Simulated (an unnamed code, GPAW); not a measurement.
## Geometry or basis: what sets the conductance of naphthalene-2,6-dithiol between two Ir chains

Aim: the conductance of naphthalene-2,6-dithiol between two Ir chains after relaxation, and whether geometry, basis or functional moves it most.

Calculated with GPAW 26.7.0 and the unnamed code; unnamed-code plane waves; relaxation of the junction with the lead ends held; PAW set soft_1, in the first sound run; inputs show where later runs differ.

### Step 1. Starting point

The cell holds 34 atoms: 16 Ir, 2 S, 6 H and 10 C. Its edges and angles: a = 12.867 Å, b = 9.380 Å, c = 44.948 Å, α = 90.0°, β = 90.0°, γ = 90.0°. Regions: left lead, 8 atoms (8 Ir); channel, 18 atoms (2 S, 6 H and 10 C); right lead, 8 atoms (8 Ir). Vacuum lies along a and b. The structure is stacked along c, and the current runs across the ab planes.

### Step 2. Relaxation

Transmission follows bond lengths closely, so the atoms between the held lead ends are relaxed first, from a slightly shaken start that lets symmetry break.

Contents of input.yaml:

```yaml
crystal:
  lattice:
    - [12.8674489177, 0.0, 0.0]
    - [0.0, 9.3798651546, 0.0]
    - [0.0, 0.0, 44.9480784812]
  atoms:
    - { symbol: Ir, position: [0.5, 0.5, 0.0255850759] }
    - { symbol: Ir, position: [0.5, 0.5, 0.0767552277] }
    - { symbol: Ir, position: [0.5, 0.5, 0.1279253796] }
    - { symbol: Ir, position: [0.5, 0.5, 0.1790955314] }
    - { symbol: Ir, position: [0.5, 0.5, 0.2302656832] }
    - { symbol: Ir, position: [0.5, 0.5, 0.281435835] }
    - { symbol: Ir, position: [0.4999069171, 0.4959773301, 0.3343239845] }
    - { symbol: Ir, position: [0.5011232949, 0.5020582811, 0.3836373608] }
    - { symbol: S, position: [0.3835532933, 0.6538632575, 0.410750093] }
    - { symbol: H, position: [0.5779525709, 0.655292676, 0.4430196406] }
    - { symbol: C, position: [0.4132183368, 0.6496843213, 0.4486741537] }
    - { symbol: C, position: [0.5143935098, 0.6532895148, 0.4587143729] }
    - { symbol: H, position: [0.2546061648, 0.6506737263, 0.4634624908] }
    - { symbol: C, position: [0.3333819367, 0.6510362596, 0.4708332484] }
    - { symbol: H, position: [0.7083963876, 0.6559542407, 0.4843726687] }
    - { symbol: C, position: [0.5418968694, 0.6508816796, 0.4895794556] }
    - { symbol: C, position: [0.6463865575, 0.6508708162, 0.4998267104] }
    - { symbol: C, position: [0.3554987378, 0.6513240389, 0.5001626132] }
    - { symbol: C, position: [0.456734802, 0.6515933652, 0.510797521] }
    - { symbol: H, position: [0.2873454136, 0.6521476136, 0.5164939693] }
    - { symbol: C, position: [0.6657532326, 0.6552138746, 0.5293228465] }
    - { symbol: H, position: [0.7490555339, 0.6560429533, 0.5372718842] }
    - { symbol: C, position: [0.4815043201, 0.6579566946, 0.5408744099] }
    - { symbol: C, position: [0.5876424422, 0.6488244614, 0.5502569689] }
    - { symbol: H, position: [0.4214733588, 0.6488479662, 0.5575865409] }
    - { symbol: S, position: [0.6205659848, 0.648215288, 0.5891712483] }
    - { symbol: Ir, position: [0.5018951874, 0.4987938649, 0.6167484553] }
    - { symbol: Ir, position: [0.5003252177, 0.4945694703, 0.6656583608] }
    - { symbol: Ir, position: [0.5, 0.5, 0.718564165] }
    - { symbol: Ir, position: [0.5, 0.5, 0.7697343168] }
    - { symbol: Ir, position: [0.5, 0.5, 0.8209044686] }
    - { symbol: Ir, position: [0.5, 0.5, 0.8720746204] }
    - { symbol: Ir, position: [0.5, 0.5, 0.9232447723] }
    - { symbol: Ir, position: [0.5, 0.5, 0.9744149241] }
kpoints:
  mp_grid: { grid: [1, 1, 2] }
hamiltonian:
  xc: pbe
  pseudopotentials: { kind: paw, paw: { folder: soft_1 } }
scf:
  occupations: { method: fermi_dirac, width: 0.1 }
relax:
  f_tol: 0.03
  max_steps: 80
  constraints: [{ sites: [0, 1, 2, 3, 4, 5, 28, 29, 30, 31, 32, 33] }]
```

Started as:

```bash
> dft run input.yaml --threads 4 --pin off --max-ram 8192MiB --backend cpu --events-out ev --progress --plain --runs-dir out
```

Numbers of over 12 decimals in the logs are rounded to 6 here.

The log of the run:

```text
Engine: dft, aarch64-unknown-linux-gnu
Pseudopotentials: kind: paw
Pseudopotential: Ir, paw, valence charge 17, recommended cutoff 420 eV (normal), soft_1/Ir.paw
Pseudopotential: S, paw, valence charge 6, recommended cutoff 420 eV (normal), soft_1/S.paw
Pseudopotential: H, paw, valence charge 1, recommended cutoff 420 eV (normal), soft_1/H.paw
Pseudopotential: C, paw, valence charge 4, recommended cutoff 420 eV (normal), soft_1/C.paw
Functional definition: PBE
  parameter kappa = 0.804
  parameter beta = 0.066725
  exchange = pbe_x(kappa = kappa, mu = beta*pi^2/3)
  correlation = pbe_c(beta = beta)
Crystal: 34 atoms, lattice volume = 5425.005 Å³
Basis set: ecut = 420 eV, 106115 PW (Γ), exchange–correlation on 180×128×640 points (8 copies of the dense FFT grid, shifted against one another)
Bands: 199, of which v1, the nominal top of the filled ones, is band 165 counted from 1 (164 counted from 0)
Symmetry: 1 space group operations
Space group: P1 (ITA 1), of the structure as read, at distance tolerance 1.8e-4 Å
k-points: 2
Non-local potential: Ir, projectors of the file, l = 0: 3, l = 1: 2, l = 2: 2, l = 3: 1
Non-local potential: S, projectors of the file, l = 0: 2, l = 1: 2, l = 2: 1
Non-local potential: H, projectors of the file, l = 0: 2, l = 1: 1
Non-local potential: C, projectors of the file, l = 0: 2, l = 1: 2, l = 2: 1
PAW form: soft (Blöchl's): semilocal exchange-correlation on the pseudo side does not see the compensation charge
PAW one-centre angular grid: Ir, 590 points (default); XC on 64 Gauss nodes
PAW one-centre angular grid: S, 110 points (default); XC on 64 Gauss nodes
PAW one-centre angular grid: H, 110 points (default); XC on 64 Gauss nodes
PAW one-centre angular grid: C, 110 points (default); XC on 64 Gauss nodes
Initial density: superposition of atomic densities (neutral atoms: chi_scale 0, normalization atom)
Initial wavefunctions: pseudopotential atomic-orbital guess
Functional: x = pbe(κ = 0.804, μ = 0.219515), c = pbe(β = 0.066725)
SCF iter   1: F=—  HF=-195350.773608 eV  |F-HF|=—  |Δ(HF+E_count)|=         —  Δρ=2.78e-2  dr2=6.19e1  ethr=3.10e-3  ⟨swp⟩=8.0  Hψ=1730  notcnv=0  defer=1
preconditioner: auto → LDOS  [metal: Δε(μ)=0.057 eV  Ē_g=5.361 eV  σ=0.100 eV  W_gap=0.14  n_scr=482 (ndim 8)  ℏωp=7.0 eV  f_vac=0.792  D(μ)=43.24/eV (n_scr^D=158)  β→1.0]
SCF iter   2: F=—  HF=-195339.622290 eV  |F-HF|=—  |Δ(HF+E_count)|=    1.12e1  Δρ=1.59e-2  dr2=2.61e1  ethr=3.10e-3  ⟨swp⟩=6.0  Hψ=1104  notcnv=0  defer=5
SCF iter   3: F=—  HF=-195336.741463 eV  |F-HF|=—  |Δ(HF+E_count)|=    2.88e0  Δρ=4.67e-3  dr2=2.16e0  ethr=3.10e-3  ⟨swp⟩=3.0  Hψ=902  notcnv=0  defer=10
SCF iter   4: F=—  HF=-195336.459974 eV  |F-HF|=—  |Δ(HF+E_count)|=   2.81e-1  Δρ=1.48e-3  dr2=1.91e-1  ethr=6.55e-4  ⟨swp⟩=3.0  Hψ=630  notcnv=0  defer=10
SCF iter   5: F=—  HF=-195336.432195 eV  |F-HF|=—  |Δ(HF+E_count)|=   2.78e-2  Δρ=5.02e-4  dr2=2.33e-2  ethr=5.80e-5  ⟨swp⟩=2.0  Hψ=670  notcnv=0  defer=10
SCF iter   6: F=—  HF=-195336.433730 eV  |F-HF|=—  |Δ(HF+E_count)|=   1.54e-3  Δρ=2.24e-4  dr2=5.17e-3  ethr=7.07e-6  ⟨swp⟩=2.0  Hψ=634  notcnv=0  defer=10
SCF iter   7: F=—  HF=-195336.434453 eV  |F-HF|=—  |Δ(HF+E_count)|=   7.23e-4  Δρ=9.84e-5  dr2=1.20e-3  ethr=1.57e-6  ⟨swp⟩=2.0  Hψ=579  notcnv=0  defer=10
SCF iter   8: F=—  HF=-195336.434535 eV  |F-HF|=—  |Δ(HF+E_count)|=   8.17e-5  Δρ=4.12e-5  dr2=2.34e-4  ethr=3.62e-7  ⟨swp⟩=2.0  Hψ=519  notcnv=0  defer=10
SCF iter   9: F=—  HF=-195336.434546 eV  |F-HF|=—  |Δ(HF+E_count)|=   1.15e-5  Δρ=2.13e-5  dr2=6.24e-5  ethr=7.08e-8  ⟨swp⟩=2.0  Hψ=583  notcnv=0  defer=10
SCF iter  10: F=—  HF=-195336.434551 eV  |F-HF|=—  |Δ(HF+E_count)|=   4.41e-6  Δρ=1.22e-5  dr2=2.33e-5  ethr=6.82e-9  ⟨swp⟩=4.0  Hψ=1255  notcnv=0
SCF iter  11: F=-195336.434550 eV  HF=-195336.434553 eV  |F-HF|=2.40e-6  |Δ(HF+E_count)|=   2.29e-6  Δρ=6.30e-6  dr2=4.85e-6  ethr=6.82e-9  ⟨swp⟩=4.0  Hψ=971  notcnv=0
SCF 1 converged in 11 iterations: F = -195336.434550 eV  dr2 = 4.85e-6
  greatest PAW one-centre occupation: 1.000 electrons in one spin orbital (limit 2), on the Ir atom at site 3 (counted from 0), in its partial waves of l = 0
relax step   1: F+E_penalty+E_count = -195336.43455042 eV  Δ(F+E_penalty+E_count) = +0.000e0 eV  max|allowed force component| = 2.885e0 eV/Å  Δτ_max = 0.0000 Å  (11 SCF iters, dr2 threshold 2.25e-5 eV, accepted)
Initial density: handed on by an earlier stage of this run
Initial wavefunctions: those handed on with the density
iter 1 solved again at ethr=7.93e-4 eV; its pass at ethr=3.10e-3 eV (dr2=2.62e0 eV) is discarded
SCF iter   1: F=—  HF=-195337.846694 eV  |F-HF|=—  |Δ(HF+E_count)|=         —  Δρ=6.43e-3  dr2=2.21e0  ethr=7.93e-4  ⟨swp⟩=1.0  Hψ=1335  notcnv=0  defer=10
preconditioner: auto → LDOS  [metal: Δε(μ)=0.030 eV  Ē_g=5.237 eV  σ=0.100 eV  W_gap=0.07  n_scr=482 (ndim 8)  ℏωp=7.1 eV  f_vac=0.810  D(μ)=53.84/eV (n_scr^D=210)  β→1.0]
SCF iter   2: F=—  HF=-195337.784118 eV  |F-HF|=—  |Δ(HF+E_count)|=   6.26e-2  Δρ=3.74e-3  dr2=1.55e0  ethr=6.71e-4  ⟨swp⟩=3.0  Hψ=748  notcnv=0  defer=10
SCF iter   3: F=—  HF=-195337.535394 eV  |F-HF|=—  |Δ(HF+E_count)|=   2.49e-1  Δρ=1.24e-3  dr2=1.76e-1  ethr=4.70e-4  ⟨swp⟩=3.0  Hψ=862  notcnv=0  defer=10
SCF iter   4: F=—  HF=-195337.510872 eV  |F-HF|=—  |Δ(HF+E_count)|=   2.45e-2  Δρ=4.21e-4  dr2=2.12e-2  ethr=5.34e-5  ⟨swp⟩=2.0  Hψ=591  notcnv=0  defer=10
SCF iter   5: F=—  HF=-195337.510645 eV  |F-HF|=—  |Δ(HF+E_count)|=   2.27e-4  Δρ=2.39e-4  dr2=7.53e-3  ethr=6.44e-6  ⟨swp⟩=2.0  Hψ=493  notcnv=0  defer=10
SCF iter   6: F=—  HF=-195337.510886 eV  |F-HF|=—  |Δ(HF+E_count)|=   2.41e-4  Δρ=1.35e-4  dr2=2.09e-3  ethr=2.28e-6  ⟨swp⟩=1.5  Hψ=399  notcnv=0  defer=10
SCF iter   7: F=—  HF=-195337.510898 eV  |F-HF|=—  |Δ(HF+E_count)|=   1.17e-5  Δρ=4.70e-5  dr2=2.41e-4  ethr=6.34e-7  ⟨swp⟩=2.0  Hψ=484  notcnv=0  defer=10
SCF iter   8: F=-195337.510897 eV  HF=-195337.510935 eV  |F-HF|=3.80e-5  |Δ(HF+E_count)|=   3.72e-5  Δρ=2.60e-5  dr2=7.76e-5  ethr=3.03e-8  ⟨swp⟩=3.0  Hψ=1450  notcnv=0
SCF 2 converged in 8 iterations: F = -195337.510897 eV  dr2 = 7.76e-5
relax step   2: F+E_penalty+E_count = -195337.51089685 eV  Δ(F+E_penalty+E_count) = -1.076e0 eV  max|allowed force component| = 1.443e0 eV/Å  Δτ_max = 0.1922 Å  (8 SCF iters, dr2 threshold 1.00e-4 eV, accepted)
SCF iter   1: F=—  HF=-195337.979333 eV  |F-HF|=—  |Δ(HF+E_count)|=         —  Δρ=3.74e-3  dr2=6.97e-1  ethr=2.92e-3  ⟨swp⟩=4.0  Hψ=840  notcnv=0  defer=10
preconditioner: auto → LDOS  [metal: Δε(μ)=0.015 eV  Ē_g=5.249 eV  σ=0.100 eV  W_gap=0.04  n_scr=482 (ndim 8)  ℏωp=7.1 eV  f_vac=0.810  D(μ)=53.01/eV (n_scr^D=208)  β→1.0]
[...]
relax step   8: F+E_penalty+E_count = -195339.18338884 eV  Δ(F+E_penalty+E_count) = -1.809e-1 eV  max|allowed force component| = 2.517e-1 eV/Å  Δτ_max = 0.1985 Å  (9 SCF iters, dr2 threshold 1.21e-5 eV, accepted)
relax step   9: F+E_penalty+E_count = -195339.27955810 eV  Δ(F+E_penalty+E_count) = -9.617e-2 eV  max|allowed force component| = 1.202e-1 eV/Å  Δτ_max = 0.2000 Å  (9 SCF iters, dr2 threshold 1.54e-5 eV, accepted)
relax step  10: F+E_penalty+E_count = -195339.29504297 eV  Δ(F+E_penalty+E_count) = -1.548e-2 eV  max|allowed force component| = 4.547e-1 eV/Å  Δτ_max = 0.2000 Å  (9 SCF iters, dr2 threshold 3.30e-6 eV, accepted)
relax step  11: F+E_penalty+E_count = -195339.31562429 eV  Δ(F+E_penalty+E_count) = -2.058e-2 eV  max|allowed force component| = 6.354e-2 eV/Å  Δτ_max = 0.0529 Å  (7 SCF iters, dr2 threshold 4.72e-5 eV, accepted)
SCF iter   1: F=—  HF=-195339.332752 eV  |F-HF|=—  |Δ(HF+E_count)|=         —  Δρ=1.20e-3  dr2=5.35e-2  ethr=1.78e-4  ⟨swp⟩=3.0  Hψ=775  notcnv=0  defer=8
preconditioner: auto → LDOS  [metal: Δε(μ)=0.032 eV  Ē_g=5.271 eV  σ=0.100 eV  W_gap=0.08  n_scr=482 (ndim 8)  ℏωp=7.1 eV  f_vac=0.809  D(μ)=49.96/eV (n_scr^D=196)  β→1.0]
SCF iter   2: F=—  HF=-195339.329579 eV  |F-HF|=—  |Δ(HF+E_count)|=   3.17e-3  Δρ=5.88e-4  dr2=3.55e-2  ethr=1.62e-5  ⟨swp⟩=3.0  Hψ=832  notcnv=0  defer=8
SCF iter   3: F=—  HF=-195339.316937 eV  |F-HF|=—  |Δ(HF+E_count)|=   1.26e-2  Δρ=9.54e-5  dr2=5.77e-4  ethr=1.08e-5  ⟨swp⟩=3.0  Hψ=553  notcnv=0  defer=8
SCF iter   4: F=—  HF=-195339.316915 eV  |F-HF|=—  |Δ(HF+E_count)|=   2.22e-5  Δρ=3.09e-5  dr2=6.38e-5  ethr=1.75e-7  ⟨swp⟩=3.0  Hψ=636  notcnv=0  defer=8
SCF iter   5: F=—  HF=-195339.317437 eV  |F-HF|=—  |Δ(HF+E_count)|=   5.23e-4  Δρ=1.46e-5  dr2=2.64e-5  ethr=1.93e-8  ⟨swp⟩=2.0  Hψ=600  notcnv=0  defer=8
SCF iter   6: F=—  HF=-195339.317445 eV  |F-HF|=—  |Δ(HF+E_count)|=   7.95e-6  Δρ=7.84e-6  dr2=8.84e-6  ethr=7.99e-9  ⟨swp⟩=2.0  Hψ=526  notcnv=0  defer=8
SCF iter   7: F=—  HF=-195339.317451 eV  |F-HF|=—  |Δ(HF+E_count)|=   5.27e-6  Δρ=3.27e-6  dr2=1.23e-6  ethr=2.68e-9  ⟨swp⟩=2.0  Hψ=444  notcnv=0  defer=8
SCF iter   8: F=—  HF=-195339.317452 eV  |F-HF|=—  |Δ(HF+E_count)|=   1.43e-6  Δρ=1.32e-6  dr2=1.81e-7  ethr=3.72e-10  ⟨swp⟩=2.0  Hψ=566  notcnv=0  defer=8
SCF iter   9: F=-195339.317452 eV  HF=-195339.317452 eV  |F-HF|=6.51e-8  |Δ(HF+E_count)|=   2.91e-7  Δρ=5.13e-7  dr2=3.17e-8  ethr=3.03e-11  ⟨swp⟩=4.5  Hψ=1234  notcnv=0
SCF 12 converged in 9 iterations: F = -195339.317452 eV  dr2 = 3.17e-8
relax step  12: F+E_penalty+E_count = -195339.31745235 eV  Δ(F+E_penalty+E_count) = -1.828e-3 eV  max|allowed force component| = 2.999e-2 eV/Å  Δτ_max = 0.0278 Å  (9 SCF iters, accepted)
SCF converged after 9 iterations
Free energy (F): -195339.317452 eV
Harris-Foulkes:  -195339.317452 eV  (|F-HF|=6.51e-8)
Internal energy: -195337.751055 eV  (E = F + TS)
E sigma→0 (E₀):  -195338.534253 eV
Entropy (-TS):   -1.566398 eV (-46.071 meV/atom)
Fermi energy:    -3.848534 eV
--- Per-component energies (eV) ---
  E_band       = -9595.168099
  E_kinetic    = 9768.640296
  E_local      = -108715.316838  (includes V_loc(G=0)·N_el)
  E_nonlocal   = 3391.590508
  E_hartree    = 47698.216711
  E_xc         = -4313.344444
  E_vxc        = -4818.096516  (∫ρ·V_xc dr)
  E_paw        = -150479.857538  (= ΣΔE_a)
  E_vpaw       = -4618.422176  (= ΣTr[D̂ρ^β])
  E_aug_tail   = -0.000484  (compensation charges beyond the density's cutoff)
  E_ewald      = 7312.320734
  E_smearing   = -1.566398  (= −TS)
  E_closure    = 0.000000  (closes the sum)
  Σ components = -195339.317452   (vs F -195339.317452, Δ=0.00e0)
--- Forces (eV/Å), atoms counted from 1 ---
  atom   1  Ir     0.05947673    -0.02828877     0.00207001
  atom   2  Ir    -0.06245599    -0.02167617    -0.08402154
  atom   3  Ir     0.06607535     0.04036555    -0.04326067
  atom   4  Ir    -0.05187385    -0.01507970     0.26129463
  atom   5  Ir    -0.26745940     0.34869181    -0.12266672
  atom   6  Ir     0.32773727    -0.31331507     0.16043584
  atom   7  Ir     0.00828051     0.00094554     0.01797053
  atom   8  Ir    -0.00482883     0.00490249    -0.01330504
  atom   9  S     -0.00034606    -0.00264418     0.01936299
  atom  10  H     -0.00975131     0.00220919    -0.00412941
  atom  11  C     -0.01836863    -0.00559026    -0.01377697
  atom  12  C      0.01361735    -0.00518563     0.00507150
  atom  13  H      0.00473680     0.00255223    -0.01256893
  atom  14  C      0.00396116    -0.00257784     0.00262201
  atom  15  H     -0.00560749    -0.00350995     0.00205828
  atom  16  C     -0.01192674     0.00162591     0.02999218
  atom  17  C     -0.00469255    -0.00441193    -0.01153788
  atom  18  C      0.00474512    -0.00481521     0.00999315
  atom  19  C      0.01186136     0.00534920    -0.02927492
  atom  20  H      0.00503377    -0.00400943    -0.00211707
  atom  21  C     -0.00334764    -0.00290014    -0.00155726
  atom  22  H     -0.00486770     0.00155152     0.01302193
  atom  23  C     -0.01436009    -0.00486187    -0.00776000
  atom  24  C      0.01779844    -0.00540808     0.01515351
  atom  25  H      0.01116952     0.00125249     0.00429466
  atom  26  S      0.00042026    -0.00093224    -0.01862812
  atom  27  Ir     0.00404090     0.00391847     0.01285134
  atom  28  Ir    -0.00760450     0.00116942    -0.01712225
  atom  29  Ir    -0.32732355    -0.31374530    -0.16095393
  atom  30  Ir     0.26716303     0.34893542     0.12256342
  atom  31  Ir     0.05176400    -0.01488051    -0.26135213
  atom  32  Ir    -0.06609949     0.04028530     0.04334687
  atom  33  Ir     0.06249449    -0.02154659     0.08409852
  atom  34  Ir    -0.05945471    -0.02845488    -0.00216503
  max |Σ_I F_I| component: 7.92e-5 eV/Å
--- Relaxed structure (12 steps of the walk, 12 accepted, 0 SCFs on fresh bases) ---
  F+E_penalty+E_count = -195339.31745235 eV   max|allowed force component| = 2.999e-2 eV/Å
  atoms:
    - { symbol: Ir, position: [0.5, 0.5, 0.025585] }
    - { symbol: Ir, position: [0.5, 0.5, 0.076755] }
    - { symbol: Ir, position: [0.5, 0.5, 0.127925] }
    - { symbol: Ir, position: [0.5, 0.5, 0.179096] }
    - { symbol: Ir, position: [0.5, 0.5, 0.230266] }
    - { symbol: Ir, position: [0.5, 0.5, 0.281436] }
    - { symbol: Ir, position: [0.426322, 0.616476, 0.321132] }
    - { symbol: Ir, position: [0.471421, 0.582803, 0.369706] }
    - { symbol: S, position: [0.385058, 0.648637, 0.409098] }
    - { symbol: H, position: [0.592722, 0.625706, 0.443726] }
    - { symbol: C, position: [0.425123, 0.628428, 0.447097] }
    - { symbol: C, position: [0.525804, 0.624144, 0.458636] }
    - { symbol: H, position: [0.260681, 0.631780, 0.458553] }
    - { symbol: C, position: [0.339484, 0.628228, 0.467442] }
    - { symbol: H, position: [0.712117, 0.626866, 0.487381] }
    - { symbol: C, position: [0.543330, 0.622731, 0.489800] }
    - { symbol: C, position: [0.645164, 0.625930, 0.502293] }
    - { symbol: C, position: [0.354938, 0.623888, 0.497693] }
    - { symbol: C, position: [0.456789, 0.621967, 0.510187] }
    - { symbol: H, position: [0.287984, 0.623659, 0.512606] }
    - { symbol: C, position: [0.660585, 0.630057, 0.532545] }
    - { symbol: H, position: [0.739359, 0.634627, 0.541436] }
    - { symbol: C, position: [0.474304, 0.623215, 0.541354] }
    - { symbol: C, position: [0.574955, 0.628722, 0.552893] }
    - { symbol: H, position: [0.407368, 0.623640, 0.556261] }
    - { symbol: S, position: [0.615015, 0.648415, 0.590901] }
    - { symbol: Ir, position: [0.528657, 0.582484, 0.630284] }
    - { symbol: Ir, position: [0.573577, 0.616543, 0.678861] }
    - { symbol: Ir, position: [0.5, 0.5, 0.718564] }
    - { symbol: Ir, position: [0.5, 0.5, 0.769734] }
    - { symbol: Ir, position: [0.5, 0.5, 0.820904] }
    - { symbol: Ir, position: [0.5, 0.5, 0.872075] }
    - { symbol: Ir, position: [0.5, 0.5, 0.923245] }
    - { symbol: Ir, position: [0.5, 0.5, 0.974415] }
```

Elapsed: 8.1 min, on 4 threads of Arm Neoverse V2, shared host; peak memory 6.1 GiB.

Step by step:

```csv
step,energy less that of the first step (eV),largest force component (eV/Å)
1,0.0000,2.8854
2,-1.0763,1.4425
3,-1.4390,0.5558
4,-1.7268,0.6468
5,-2.0171,0.6649
6,-2.3142,0.4507
7,-2.5680,0.2225
8,-2.7488,0.2517
9,-2.8450,0.1202
10,-2.8605,0.4547
11,-2.8811,0.0635
12,-2.8829,0.0300
```

The atoms that moved most (Å):

```csv
atom,dx,dy,dz,length
Ir28,0.943,1.144,0.593,1.597
Ir7,-0.947,1.130,-0.593,1.589
Ir8,-0.382,0.757,-0.626,1.054
Ir27,0.344,0.785,0.608,1.051
C23,-0.093,-0.326,0.022,0.339
H10,0.190,-0.278,0.032,0.338
H20,0.008,-0.267,-0.175,0.319
C12,0.147,-0.273,-0.004,0.310
```

This step gave:

| Property | Result |
| --- | --- |
| free energy | -195339.3175 eV |
| smearing term TS | 1.566 eV |
| symmetry operations | 1 |

The relaxation lowered the energy of the cell by 2.88 eV.

[end of part 1 of 4]

[Logs are printed without paths, hosts, clocks, repeated set-up lines and the standing remarks that a program may print on its own settings, such as how far it seeks lower states.]

[Hosts, paths, dates, database ids (printed as entryN), source tags and the programs' standing remarks are cut or masked in the printed files.]
